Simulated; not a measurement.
## Settings compared: SiBi

Input:

```yaml
crystal:
  lattice:
    - [8.30256376, -0.01730223, 0.060868]
    - [-0.00839069, 3.94846113, 0.00698547]
    - [0.04394144, 0.01039901, 6.01379926]
  atoms:
    - { symbol: Si, position: [0.033992, 0.329397, 0.588409] }
    - { symbol: Si, position: [0.440621, 0.745856, 0.099478] }
    - { symbol: Si, position: [0.506695, 0.269537, 0.857567] }
    - { symbol: Si, position: [0.975862, 0.770948, 0.417028] }
    - { symbol: Bi, position: [0.186264, 0.25506, 0.081449] }
    - { symbol: Bi, position: [0.321437, 0.79377, 0.634305] }
    - { symbol: Bi, position: [0.694581, 0.295905, 0.357332] }
    - { symbol: Bi, position: [0.810393, 0.788492, 0.875792] }
kpoints:
  mp_grid: { grid: [2, 5, 3], shift: [0.0, 0.5, 0.0] }
magnetization:
  spin_polarized: false
scf:
  occupations: { method: fermi_dirac }
hamiltonian:
  pseudopotentials: { kind: paw }
  xc: r2scan
basis:
  ecutwfc: 500
output:
  forces: true
  stress: true
  eigenvalues: true
  write_density: true
  write_potential: true
  elf: true
  volumetric_format: npy
```

Run with:

```bash
dft run input.yaml --threads 1 --pin off --max-ram 2560MiB --backend cpu --events-out ev --progress --plain --runs-dir out
```

Origin of the cell: a known structure type with other elements, at an estimated volume, so it need not be a known compound.

The smearing width isn't typed, so it takes its default of 0.1 eV.

Output of this run (shortened):

```
SCF iter   1: F=—  HF=-52194.751682 eV  Δρ=4.63e-3  dr2=8.37e-2  dr2_τ=1.76e-2
SCF iter   2: F=—  HF=-52194.796572 eV  Δρ=2.76e-3  dr2=2.46e-2  dr2_τ=2.13e-4
SCF iter   3: F=—  HF=-52194.797345 eV  Δρ=6.27e-4  dr2=1.26e-3  dr2_τ=9.22e-6
SCF iter   4: F=—  HF=-52194.797677 eV  Δρ=1.73e-4  dr2=1.33e-4  dr2_τ=9.02e-7
SCF iter   5: F=—  HF=-52194.797718 eV  Δρ=4.89e-5  dr2=1.34e-5  dr2_τ=9.05e-8
SCF iter   6: F=—  HF=-52194.797739 eV  Δρ=1.44e-5  dr2=9.85e-7  dr2_τ=6.39e-9
SCF iter   7: F=—  HF=-52194.797739 eV  Δρ=5.39e-6  dr2=1.12e-7  dr2_τ=7.28e-10
SCF iter   8: F=-52194.797739 eV  HF=-52194.797739 eV  Δρ=1.59e-6  dr2=1.14e-8  dr2_τ=9.08e-11
SCF 1 converged in 8 iterations: F = -52194.797739 eV  dr2 = 1.14e-8
SCF converged after 8 iterations
Free energy (F): -52194.797739 eV
Harris-Foulkes:  -52194.797739 eV  (|F-HF|=1.57e-9)
Internal energy: -52194.649917 eV  (E = F + TS)
E sigma→0 (E₀):  -52194.723828 eV
Entropy (-TS):   -0.147822 eV (-18.478 meV/atom)
Fermi energy:    10.167356 eV
--- Per-component energies (eV) ---
  E_band       = -385.841066
  E_kinetic    = 1363.942633
  E_local      = -6273.944211  (includes V_loc(G=0)·N_el)
  E_nonlocal   = 2347.949983
  E_hartree    = 2070.475582
  E_xc         = -768.575094
  E_vxc        = -824.891148  (∫ρ·V_xc dr)
  E_paw        = -44831.150794  (= ΣΔE_a)
  E_vpaw       = -1191.653768  (= ΣTr[D̂ρ^β])
  E_aug_tail   = -0.001066  (compensation charges beyond the density's cutoff)
  E_vtau       = 51.803866  (kinetic-family band-sum trace: ∫τ·v_τ [+ j·A + Jᵃ·Aᵃ] dr)
  E_ewald      = -6106.543407
  E_core_change = 3.196457  (= ΣΔE_core)
  E_smearing   = -0.147822  (= −TS)
  Σ components = -52194.797739   (vs F -52194.797739, Δ=0.00e0)
--- Forces (eV/Å), atoms counted from 1 ---
  atom   1  Si     0.846178    -3.193642     2.138005
[… 2 lines left out …]
  atom   4  Si    -1.326829     3.148823    -2.148901
  atom   5  Bi    -0.775579    -0.212370     0.040135
  atom   6  Bi    -0.139591     0.116939    -0.807857
  atom   7  Bi     0.006212     0.077059    -0.102311
  atom   8  Bi     0.068638     0.024029     0.309181
  max |Σ_I F_I| component: 6.50e-6 eV/Å
--- Stress (GPa, compression-positive) ---
        3.481338      -0.807166       1.413760
       -0.807166       3.769617      -2.370241
        1.413760      -2.370241       0.267299
  P = ⅓ Tr σ = 2.5061 GPa (25.061 kbar)
```

The same input was run again with these changes:

1. `hamiltonian.xc` r2scan → pbesol; `kpoints.mp_grid.grid` [2, 5, 3] → [1, 2, 1]
2. `scf.n_extra_bands` default → 32
3. `accuracy` default → low
4. `basis.ecutwfc` 500 → "400 eV"; `kpoints.mp_grid.grid` [2, 5, 3] → [3, 8, 4]; `scf.occupations.width` default → 0.05

```json
{"run": "base", "end": "converged", "SCF iterations": "8", "P (GPa)": "2.51", "max force component (eV/Å)": "3.194", "moment (μB)": "–", "ΔE(σ→0) (meV/atom)": "0"}
{"run": "1", "end": "converged", "SCF iterations": "8", "P (GPa)": "-2.12", "max force component (eV/Å)": "3.102", "moment (μB)": "–", "ΔE(σ→0) (meV/atom)": "–"}
{"run": "2", "end": "converged", "SCF iterations": "8", "P (GPa)": "2.51", "max force component (eV/Å)": "3.194", "moment (μB)": "–", "ΔE(σ→0) (meV/atom)": "0.00"}
{"run": "3", "end": "converged", "SCF iterations": "8", "P (GPa)": "2.51", "max force component (eV/Å)": "3.194", "moment (μB)": "–", "ΔE(σ→0) (meV/atom)": "0.00"}
{"run": "4", "end": "converged", "SCF iterations": "7", "P (GPa)": "2.25", "max force component (eV/Å)": "3.214", "moment (μB)": "–", "ΔE(σ→0) (meV/atom)": "-15.50"}
```

Energies are compared only where functional, datasets, charge and starting cell are the same.

Not properties of the system: run 1 (too coarse or loose: `kpoints.mp_grid.grid` = [1, 2, 1]).

Caveats of the base run: no spin-orbit coupling, though heavy elements are present; the k mesh is coarse if the cell is a metal.

Run 4: the cutoff lies below the datasets' advice.

Time of the base run: 29 s on 1 thread of Intel(R) Xeon(R) Platinum 8488C (Sapphire Rapids), with other jobs on the host, peak memory 0.86 GiB, from the program's own first density.
